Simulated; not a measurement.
Computed with DFT PBE, scalar-relativistic, plane waves, PAW. Cutoff 420 eV, Γ-centred meshes of about 0.25 Å⁻¹ or finer for metals and 0.3 Å⁻¹ for insulators (2π included), Gaussian smearing. No spin polarisation.

Relaxed forms of ZnCdSe₄S₂:

Cell 1.

```
Zn Cd Se S
1.0
     6.48424    0.00000    0.00000
     0.00000    3.86968    0.00000
    -0.73560    0.00000    8.72636
Zn Cd Se S
1 1 4 2
Direct
  0.15843 0.00000 0.50798
  0.68098 0.50000 0.44938
  0.67690 0.00000 0.18778
  0.00204 0.00000 0.10730
  0.33915 0.50000 0.83942
  0.00962 0.50000 0.88629
  0.84733 0.00000 0.61293
  0.28554 0.50000 0.40892
```

Cell 2.

```
Zn Cd Se S
1.0
     7.04755    0.00000    0.00000
     0.00000    7.04755    0.00000
     0.00000    0.00000    4.73532
Zn Cd Se S
1 1 4 2
Direct
  0.00000 0.00000 0.00000
  0.50000 0.50000 0.00000
  0.17686 0.69458 0.13695
  0.82314 0.30543 0.13695
  0.30543 0.17686 0.86305
  0.69458 0.82314 0.86305
  0.00000 0.50000 0.86952
  0.50000 0.00000 0.13048
```

**Question.** How do gap and energy differ between these forms?

**Answer.** Gaps on the mesh: 0.57 eV for cell 2, none for cell 1. Lowest in energy is cell 1; cell 2 lies 38 meV/atom higher. The widest gap doesn't belong to the lowest form. Counting S or Se atoms around Cd and Zn (for each partner element, those within 1.25 times its shortest distance or 1.15 times the sum of covalent radii, where it is the nearest in units of that sum or under 1.3): cell 1 (Pm, 27.4 Å³/atom) has Zn 3, Cd 5 and Se–Se pairs (shortest 2.21 Å); cell 2 (P-4, 29.4 Å³/atom) has Zn 4, Cd 4.

Gaps are read on each cell's k mesh and can be smaller between its points; Kohn–Sham gaps at this level usually fall short of measured ones, and a small gap can close altogether. Weakly bound directions are ill-defined at this level, which has no dispersion term (Pm, P-4), and this can change margins and order among such cells. The zero gap of Pm may come from the functional, which often closes small gaps, or the cell may be a true semimetal. With atoms moved at random, cell 2 came back. Cell 1 had no clear such test and can be a saddle point. Some structure types and database cells were kept out of the candidates from the start, so a known form may be missing.

Cost: of two of the runs behind this (PBE cell relaxation; inputs of 8 atoms), the shorter took 1.7 min of wall time and the longer 20 min, on 1 to 4 threads of Arm Neoverse N1. Launch command of the longer: `dft run input.yaml --threads 1 --pin off --max-ram 2560MiB --backend cpu --events-out ev --progress --plain --runs-dir out`. The hosts were shared, and the program was a development build.
